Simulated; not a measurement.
Computed with DFT PBE, scalar-relativistic, plane waves, PAW. All cells share a 420 eV cutoff and Γ-centred k meshes spaced at most about 0.3 Å⁻¹ (2π included). No spin polarisation in the final relaxations.

The zero of energy is the elements' standard structures at the same level (N₂ as a molecule); no fitted shifts are applied.

A relaxed structure of Sc3GaN4 has 13.90 Å³/atom, −1.247 eV/atom against the elements, a gap of 1.94 eV on its mesh:

```xyz
8
Lattice="4.8087 0.0000 0.0000 0.0000 4.8087 0.0000 0.0000 0.0000 4.8087" Properties=species:S:1:pos:R:3 pbc="T T T"
Sc    2.4044    0.0000    2.4044
Sc    2.4044    2.4044    0.0000
Sc    0.0000    2.4044    2.4044
Ga    0.0000    0.0000    0.0000
N     3.6398    1.1689    1.1689
N     3.6398    3.6398    3.6398
N     1.1689    1.1689    3.6398
N     1.1689    3.6398    1.1689
```

**Question.** Al takes the place of Ga on the same sites, and the cell is relaxed. What changes?

**Answer.** Sc3AlN4 has a = 4.769 Å: 13.56 Å³/atom, −1.464 eV/atom against the elements, a gap of 2.45 eV on its mesh. The volume per atom changes by -2.4 % and the formation energy by -0.216 eV/atom (from unrounded values). The gap widens by 0.51 eV. Covalent radii: Ga 1.22 Å, Al 1.21 Å; electronegativities 1.81 and 1.61. Sc is surrounded by 4 N at 2.10 Å; around Al lie 4 N at 1.96 Å; N has 1 Al at 1.96 Å and 3 Sc at 2.10 Å.

Space group P-43m (No. 215). a = 4.769 Å, b = 4.769 Å, c = 4.769 Å, α = 90.00°, β = 90.00°, γ = 90.00°
```tsv
atom	site	symmetry	x	y	z
Sc	3c	-42.m	0.5000	0.0000	0.5000
Al	1a	-43m	0.0000	0.0000	0.0000
N	4e	.3m	0.7629	0.2371	0.2371
```

The two cells were relaxed from separate starts that ended on the same group and sites; neither need be the stable form of its compound. Kohn–Sham gaps at this level usually fall short of measured ones. Cells relaxed within their symmetry can be saddle points.

Run times: of two of the runs behind this (PBE cell relaxation; inputs of 8 atoms), the shorter needed 10 s of wall time and the longer 26 s, on one thread of Intel Xeon 6975P-C (Granite Rapids) or Intel Xeon Platinum 8488C (Sapphire Rapids). Launch command: `dft run input.yaml --threads 1 --pin off --max-ram 2560MiB --backend cpu --events-out ev --progress --plain --runs-dir out`. The hosts were shared, and the program was a development build.
